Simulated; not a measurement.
# Levels of theory for Ga4SbN3 (ordering on wurtzite)

All numbers come from a plane-wave code. No magnetic order and no zero-point or thermal motion; the cell was built from a prototype and may be hypothetical.

The cell is Ga4SbN3 as one 8-atom ordering (P3m1) on the wurtzite lattice (it has left that coordination); cell and atoms were relaxed with r2SCAN. The symmetry is P3m1 (No. 156, trigonal); conventional cell a = 3.167 Å, c = 14.400 Å, 15.63 Å³ an atom. N has 4 Ga at 1.95 Å; N has 4 Ga at 1.94–1.99 Å; N has 4 Ga at 1.94–1.95 Å; Sb has 1 Ga at 2.71 Å and 6 Sb at 3.17 Å; Ga has 4 N at 1.94–1.95 Å; Ga has 1 N at 1.99 Å; Ga has 3 N at 1.95 Å and 1 Sb at 2.71 Å.

```
CELL_PARAMETERS angstrom
3.16686 0.00000 0.00000
-1.58343 2.74258 0.00000
0.00000 0.00000 14.39961
ATOMIC_POSITIONS crystal
N 0.66667 0.33333 0.93242
N 0.66667 0.33333 0.57218
N 0.33333 0.66667 0.75217
Sb 0.33333 0.66667 0.16712
Ga 0.66667 0.33333 0.79684
Ga 0.66667 0.33333 0.43380
Ga 0.33333 0.66667 0.61648
Ga 0.33333 0.66667 0.97898
```

Relaxed lattice by functional, symmetry kept:
```
functional   k mesh  a (Å)   c (Å)  volume (Å³/atom)
       PBE  12×12×2  3.204  14.486             16.10
    r2SCAN  12×12×2  3.167  14.400             15.63
```

Band edges at fixed r2SCAN geometry:
```csv
level,k mesh,gap (eV),kind,edges,least direct gap (eV)
PBE,12×12×2,none (overlap 3.08),–,–,–
PBE+SOC,12×12×2,none (overlap 3.02),–,–,–
r2SCAN,12×12×2,none (overlap 3.36),–,–,–
```
All runs use a smearing of 0.02 eV.
Wave cutoffs: 420 eV, 500 eV (r2SCAN).
Points off the special ones are mesh points or PBE's searched band edges, reused at the other levels.

With r2SCAN the bands overlap by 3.36 eV (counted from 1, band 41 peaks at K–Γ (0.70 of the way from K) and band 42 bottoms out at H–A (0.25 of the way from H)): no gap. With PBE+SOC the bands overlap by 3.02 eV (counted from 1, band 82 peaks at K–Γ (0.70 of the way from K) and band 83 bottoms out at H–A (0.25 of the way from H)): no gap.

No level opens a gap, but no hybrid is among them, and semilocal functionals can close a real gap.

Only the levels marked +SOC include spin-orbit coupling.

Overlapping bands make a metal at that level, for which these meshes are coarse; small forces, stresses and energy differences are uncertain.

Timing: 5 timed runs behind this (inputs of 8 atoms) took 19 s to 3.3 min of wall time each (median 38 s), on 2 threads of AMD EPYC 7R13 (Zen 3), plus one NVIDIA H100 GPU for one of the runs. Of these: PBE band structure, 19 s on 2 threads; r2SCAN single point, 26 s on 2 threads; r2SCAN relaxation, 1.7 min on 2 threads; PBE relaxation, 3.3 min on 2 threads. Launch command of the longest: `dft run input.yaml --threads 2 --pin off --max-ram 29491MiB --backend cpu --events-out ev --progress --plain --runs-dir out`. This isn't a like-for-like benchmark. The hosts were shared, so the times are rough. The program was a development build.
